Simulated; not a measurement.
## Calculated with an electronic-structure code: ZrGe, single run

Run with:

```bash
dft run input.yaml --threads 1 --pin off --max-ram 2560MiB --backend cpu --events-out ev --progress --plain --runs-dir out
```

The input file (plane waves):

```yaml
crystal:
  lattice:
    - [0.0, 2.634095, 2.634095]
    - [2.634095, 0.0, 2.634095]
    - [2.634095, 2.634095, 0.0]
  atoms:
    - { symbol: Zr, position: [0.0, 0.0, 0.0] }
    - { symbol: Ge, position: [0.5, 0.5, 0.5] }
  symmetry: { tolerance: 0.0003 }
kpoints:
  mp_grid: { grid: [6, 6, 6], shift: [0, 0, 0] }
magnetization:
  spin_polarized: false
scf:
  occupations: { method: fermi_dirac }
  mixing: { algorithm: anderson, beta: 1.5, ndim: 1, preconditioner: none }
  max_iter: 100
hamiltonian:
  pseudopotentials: { kind: paw }
  xc: pbe
basis:
  ecutwfc: 420
output:
  forces: true
  stress: true
  eigenvalues: true
```

Origin of the cell: a known structure type with other elements, at an estimated volume, so it need not be a known compound.

Output:

```
Error: invalid value for `scf.mixing.beta`: must be finite and in (0, 1]; got 1.5
```

Problem. What went wrong?

Solution. It holds mixing far too strong: `scf.mixing` typed as { algorithm: anderson, beta: 1.5, ndim: 1, preconditioner: none }. The input was rejected before any iteration.

Timing: the run behind this (2 atoms in its input) lasted 0.02 s of wall time on one thread (processor not recorded). The program was a development build.
